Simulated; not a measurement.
Theory: DFT PBE, scalar-relativistic, plane waves, PAW. Settings: cutoff 420 eV, Γ-centred meshes spaced at most about 0.3 Å⁻¹, and about 0.25 Å⁻¹ or finer for metals (2π included), Gaussian smearing. No spin polarisation.

Temperature and zero-point effects are left out.

Question: Order these relaxed structures of Ca₂SnO₃ by energy, lowest first, with the energy over the lowest of them.
A. Space group P6/mmm (No. 191), hexagonal, a = 5.293 Å, c = 4.356 Å. Ca has 2 O at 2.18 Å, 3 O at 3.06 Å and 3 Ca at 3.06 Å; Sn is surrounded by 2 O at 2.18 Å; O on a site of symmetry 6/mmm has 2 Sn at 2.18 Å; around O on a site of symmetry -6m2 lie 2 Ca at 2.18 Å.
B. Space group Cmmm (No. 65), orthorhombic, a = 4.855 Å, b = 11.211 Å, c = 3.728 Å. Ca has 1 O at 2.23 Å and 4 O at 2.43–2.48 Å; Sn has 6 O at 2.43–2.55 Å; O on a site of symmetry mmm is surrounded by 2 Sn at 2.43 Å and 4 Ca at 2.48 Å; O on a site of symmetry m2m is surrounded by 1 Ca at 2.23 Å, 2 Ca at 2.43 Å and 2 Sn at 2.55 Å.
C. Space group P6/mmm (No. 191), hexagonal, a = 6.058 Å, c = 3.094 Å. Around Ca lie 6 O at 2.33 Å, 2 Ca at 3.09 Å, 3 Ca at 3.50 Å and 3 Sn at 3.50 Å; Sn has 2 Sn at 3.09 Å, 12 O at 3.40 Å and 6 Ca at 3.50 Å; O is surrounded by 4 Ca at 2.33 Å, 6 O at 3.03–3.09 Å and 4 Sn at 3.40 Å.

Answer: B (0 meV/atom), C (404 meV/atom), A (778 meV/atom). Counting O atoms around Ca and Sn (those within 1.25 times the shortest such distance or 1.15 times the sum of covalent radii, 1.27 where that leaves under three; a plus sign parts nearer from farther groups; the shortest distance is added where it exceeds 1.18 times the sum of covalent radii): B has Ca 1+4, Sn 6 from 2.4 Å; C has Ca 6, Sn 12 from 3.4 Å; A has Ca 2+3, Sn 2. All come from invented guesses.

Cells relaxed within their symmetry can be saddle points. Some candidate types were left out of the draw beforehand, so a known form may be missing.
